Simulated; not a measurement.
Here is an unrelaxed guess for CoW3.

```
CELL_PARAMETERS angstrom
4.45325 0.00000 0.00000
0.00000 4.45325 0.00000
0.00000 0.00000 3.14892
ATOMIC_POSITIONS crystal
Co 0.50000 0.50000 0.00000
W 0.00000 0.00000 0.00000
W 0.00000 0.50000 0.50000
W 0.50000 0.00000 0.50000
```

Method: DFT PBE, scalar-relativistic, plane waves, PAW. Settings: cutoff 420 eV, Γ-centred mesh 4×4×6 on the computed 4-atom cell, Gaussian smearing of 0.10 eV; collinear spin from starting moments 3.0 0.0 0.0 0.0 μB.

The zero of energy is the elements' standard structures at the same level; no fitted shifts are applied.

Problem. Estimate its pressure, forces and energy as it stands.

Solution. The pressure is -10.5 GPa (the mean over three directions, positive in compression), the largest force is 0.00 eV/Å (symmetry fixes the atoms), and the energy is +0.22 eV/atom against the elements. The shortest distance is 2.73 Å.

Problem. Is it a good guess?

Solution. A good one: relaxing gains under 0.1 eV/atom (the start's value is from the coarse mesh, so the gain is rough) in 9 ionic steps and ends at +0.20 eV/atom on the finer mesh. The symmetry stays P4/mmm (No. 123). The volume per atom shrinks by 4.1 %, from 15.6 to 15.0 Å³. The shortest distance goes from 2.73 Å (Co–W and W–W) to 2.69 Å (Co–W and W–W). Conventional cell: a = 4.323 Å, c = 3.205 Å. Around Co lie 8 W at 2.69 Å, 4 W at 3.06 Å and 2 Co at 3.21 Å; W on a site of symmetry 4/mmm is surrounded by 8 W at 2.69 Å, 4 Co at 3.06 Å and 2 W at 3.21 Å; around W on a site of symmetry mmm lie 4 Co at 2.69 Å, 4 W at 2.69 Å and 6 W at 3.06–3.21 Å.

The last run used collinear spin, a 12×12×14 mesh (in the run's order of axes) for its 4-atom cell and Gaussian smearing of 0.10 eV. Spin–orbit coupling, which can matter for W, is left out. The magnetic state reached may not be the lowest. The relaxation can't lower the symmetry of the start, and the grade says only how near the guess is to its own end. A structure relaxed within its symmetry needn't be a true minimum. Another cell of CoW3 relaxed alike but without spin, in P4/mmm, lies 34 meV/atom lower, so this cell isn't the stable form at this level.

Wall-clock times with 4 atoms in the input, where recorded: PBE single point, 3.4 s; PBE cell relaxation (3 runs), 15 s to 1.8 min each. They ran on one thread of AMD EPYC 9R45 (Zen 5). Launch command: `dft run input.yaml --threads 1 --pin off --max-ram 2560MiB --backend cpu --events-out ev --progress --plain --runs-dir out`. Each time covers all that its run computed. The hosts were shared, so the times are rough. The program was a development build.
